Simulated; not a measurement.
The elements of this relaxed trial crystal are hidden behind letters.

```
lattice vectors (Å)
   3.5891    0.0000    0.0000
  -1.7945    3.1082    0.0000
   0.0000    0.0000   12.0852
fractional positions
X 0.3333 0.6667 0.6292
X 0.6667 0.3333 0.3708
Z 0.3333 0.6667 0.1093
Z 0.6667 0.3333 0.8907
Q 0.0000 0.0000 0.0000
```

Method: DFT PBE, scalar-relativistic, plane waves, PAW. Settings of the last relaxation (5-atom cell): 420 eV, 12×12×4 k points, Gaussian smearing of 0.10 eV, no spin polarisation.

```
Space group                                : P-3m1 (No. 164)
Conventional cell                          : a = 3.589 Å, c = 12.085 Å
Volume per atom                            : 26.96 Å³
Density                                    : 5.81 g/cm³
Energy over the elements                   : −1.07 eV/atom
Gap on the 12×12×4 mesh of the 5-atom cell : 0 eV (a metal)
```

Energies are uncorrected and count from the elements' standard states at the same level.

Question: X is a lanthanide, Z is a d-block element of period 5 and Q is a p-block element of period 2. Which elements are they?

Answer: X = La, Z = Y, Q = O, so the formula is La2Y2O. Density times volume gives a mean mass of 5.81 × 26.96/1.6605 = 94.3 u per atom, and this set has 94.3 u. La is surrounded by 9 La at 3.59–3.75 Å and 3 Y at 3.78 Å; around Y lie 3 O at 2.46 Å, 3 Y at 3.36 Å, 6 Y at 3.59 Å and 3 La at 3.78 Å; around O lie 6 Y at 2.46 Å. Other sets within the hints have nearly the same mass, so mass alone doesn't settle it; this one was computed.

Symmetry constrained the relaxation, so the result can be a saddle point. Another cell of the same search, in I4/mmm, lies 63 meV/atom lower, so this cell isn't the stable form at this level.

Timing: 3 of the runs behind this (PBE cell relaxation; inputs of 5 atoms) needed 15 to 82 s of wall time each, on one thread of Arm Neoverse V2. Launch command: `dft run input.yaml --threads 1 --pin off --max-ram 2560MiB --backend cpu --events-out ev --progress --plain --runs-dir out`. The hosts were shared, so the times are rough. The program was a development build.
